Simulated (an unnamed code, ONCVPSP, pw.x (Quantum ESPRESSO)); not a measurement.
## What a changed setting does to a pw.x run (fcc Hf)

Potential: optimised norm-conserving Vanderbilt (ONCV), ONCVPSP 4.0.1, PBE; core [Kr] 4d10 4f14, reference 5s2 5p6 5d2 6s2; waves: 5s+6s: rc 2.00 bohr, ncon 4, nbas 8, qcut 5.3 1/bohr, 2 projectors; 5p: rc 1.55 bohr, ncon 3, nbas 6, qcut 7.1 1/bohr, 2 projectors, debl 3.1 Ha; 5d: rc 2.06 bohr, ncon 3, nbas 6, qcut 4.9 1/bohr, 1 projector; local part: polynomial inside 1.35 bohr (lpopt 5, dvloc0 0 Ha); core correction: Teter function, fcfact 3.75, rcfact 1.8.

The reference run (k-mesh 13³, cutoffs 55/220 Ry, Fermi–Dirac 0.01 Ry, mixing_beta 0.4, conv_thr 1e-9, no spin) gives -1.22 GPa at 22.681 Å³/atom, where all-electron LAPW gives -0.23 GPa. This run, with its own iteration cap, changes nbnd to 5, a wrong or extreme entry chosen on purpose.

```
&control
  calculation='scf', prefix='x', pseudo_dir='./', outdir='./tmp', tstress=.true., disk_io='none'
/
&system
  ibrav=0, nat=1, ntyp=1, ecutwfc=55, ecutrho=220, nbnd=5,
  occupations='smearing', smearing='fd', degauss=0.01
/
&electrons
  conv_thr=1e-09, mixing_beta=0.4, electron_maxstep=70
/
ATOMIC_SPECIES
Hf 1.0 Hf.UPF
CELL_PARAMETERS angstrom
  0.00000000 2.24669474 2.24669474
  2.24669474 0.00000000 2.24669474
  2.24669474 2.24669474 0.00000000
ATOMIC_POSITIONS crystal
Hf 0.0000 0.0000 0.0000
K_POINTS automatic
13 13 13 0 0 0
```

```bash
pw.x < Hf.scf.in > Hf.scf.out
```

Q: How does the run end?

A: It stops with "setup: too few bands". There must be at least as many bands as half the electrons, and more with smearing.

```
Error in routine setup (1):
     too few bands
```

The run took about 0.5 s on one core of a shared host (Intel(R) Xeon(R) 6975P-C, 192 threads, 378 GiB, load 35).

Quantum ESPRESSO was version 7.5.
